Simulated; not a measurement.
**Al2CdS4: ³³S NMR of the central transition**

Cell: a computed structure from the Materials Project (it need not be an observed phase) whose atoms were relaxed with PBE, the cell held.

Space group Fd-3m:1 (No. 227); a = 10.2780 Å.

| site | Wyckoff | site symmetry | x | y | z |
| --- | --- | --- | --- | --- | --- |
| Al | 16c | .-3m | 0.6250 | 0.6250 | 0.1250 |
| Cd | 8b | -43m | 0.2500 | 0.2500 | 0.7500 |
| S | 32e | .3m | 0.6393 | 0.6393 | 0.3607 |

One atom of each set is listed; the run and its k-mesh use a cell of 14 atoms with edges of 7.27, 7.27, 7.27 Å.

Method: Kohn–Sham DFT, r2SCAN, plane waves and PAW, scalar-relativistic, 500 eV cutoff, Γ-centred 5×5×5 k-points, Fermi–Dirac smearing 0.02 eV.

³³S has I = 3/2 and Q = -69.40 mb (Pyykkö 2018); at 35.2 T its Larmor frequency is ν₀ = 115.2 MHz. Only the quadrupole interaction is simulated: positions count from each site's isotropic chemical shift, and J coupling is left out, as are shift anisotropy and dipolar coupling, which fast spinning averages.

Q: Simulate the second-order pattern (fast magic-angle spinning, Gaussian broadening 0.05 kHz) of site S (3 Al at 2.43 Å, 1 Cd at 2.48 Å).

A: The calculation gives C_Q = -1.71 MHz and η = 0.00, so ν_Q = 0.855 MHz and the centre of gravity lies at -5.51 ppm (-0.634 kHz).

```csv
offset (kHz),height
-1.640,0
-1.576,4
-1.511,6
-1.446,6
-1.382,6
-1.317,6
-1.252,7
-1.187,7
-1.123,7
-1.058,10
-0.993,77
-0.928,74
-0.864,53
-0.799,47
-0.734,44
-0.670,43
-0.605,43
-0.540,44
-0.475,47
-0.411,53
-0.346,64
-0.281,100
-0.216,84
-0.152,1
```

An axis of threefold or higher order runs through S, so V_zz lies along it and η is zero.

Without spin–orbit coupling (the program notes it for Cd) the gradients can shift by some per cent, and by up to a factor of two, as the program warns.

Hardware: 1 thread of Arm Neoverse V2 (aarch64; 8 cores open to the job, memory cap 2.5 GiB, no GPU), a shared host with a load of 0.5 a core. Wall time 40 s, CPU time 40 s, peak memory 1.2 GiB.
